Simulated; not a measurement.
Computed with DFT PBE, scalar-relativistic, plane waves, PAW. Cutoff 420 eV, Γ-centred meshes of about 0.25 Å⁻¹ or finer for metals and 0.3 Å⁻¹ for insulators (2π included), Gaussian smearing. Collinear spin where magnetic atoms keep a moment.

Temperature and zero-point effects are left out.

Two relaxed structures of ScTiTe3:

A. (ferromagnetic moments up to 0.7 μB) Space group Cmcm (No. 63), orthorhombic, a = 3.909 Å, b = 13.276 Å, c = 10.095 Å. Around Sc lie 6 Te at 2.95–3.03 Å and 2 Te at 3.47 Å; Ti has 6 Te at 2.78–2.81 Å; around Te on a site of symmetry m2m lie 2 Ti at 2.78 Å and 2 Sc at 2.95 Å; around Te on a site of symmetry m lie 2 Ti at 2.81 Å and 2 Sc at 3.03 Å.

B. (ferromagnetic moments up to 0.8 μB) Space group R-3 (No. 148), trigonal, a = 7.073 Å, c = 19.613 Å. Around Sc lie 6 Te at 2.92 Å and 1 Ti at 3.25 Å; around Ti lie 6 Te at 2.81–2.83 Å and 1 Sc at 3.25 Å; Te is surrounded by 2 Ti at 2.81–2.83 Å and 2 Sc at 2.92 Å.

**Question.** Which would you expect to be lower, and how large is the difference?

**Answer.** B is lower, by 61 meV/atom. A has space group Cmcm (No. 63), 26.2 Å³/atom and no gap on its mesh; B has Sc and Ti ordered on corundum sites, space group R-3 (No. 148), 28.3 Å³/atom and no gap. Counting Te atoms around Sc and Ti (those within 1.25 times the shortest such distance or 1.15 times the sum of covalent radii, 1.27 where that leaves under three; a plus sign parts nearer from farther groups), A has Sc 6+2, Ti 6 and B has Sc 6, Ti 6. The lower one is the more open, so pressure narrows the difference. Both come from trial cells of a structure search, whose lowest cell (R-3, 28.2 Å³/atom) lies 47 meV/atom below the lower of the two.

These runs have no spin–orbit coupling, which can matter for Te. Another magnetic order may lie lower. Cells relaxed within their symmetry can be saddle points. Some candidate types were left out of the draw beforehand, so a known form may be missing.

Timing: 3 of the runs behind this (PBE cell relaxation; inputs of 10 atoms) took 5 to 14 min of wall time each, on one thread of Intel Xeon 6975P-C (Granite Rapids). Launch command: `dft run input.yaml --threads 1 --pin off --max-ram 2560MiB --backend cpu --events-out ev --progress --plain --runs-dir out`. The hosts were shared with other jobs. The program was a development build.
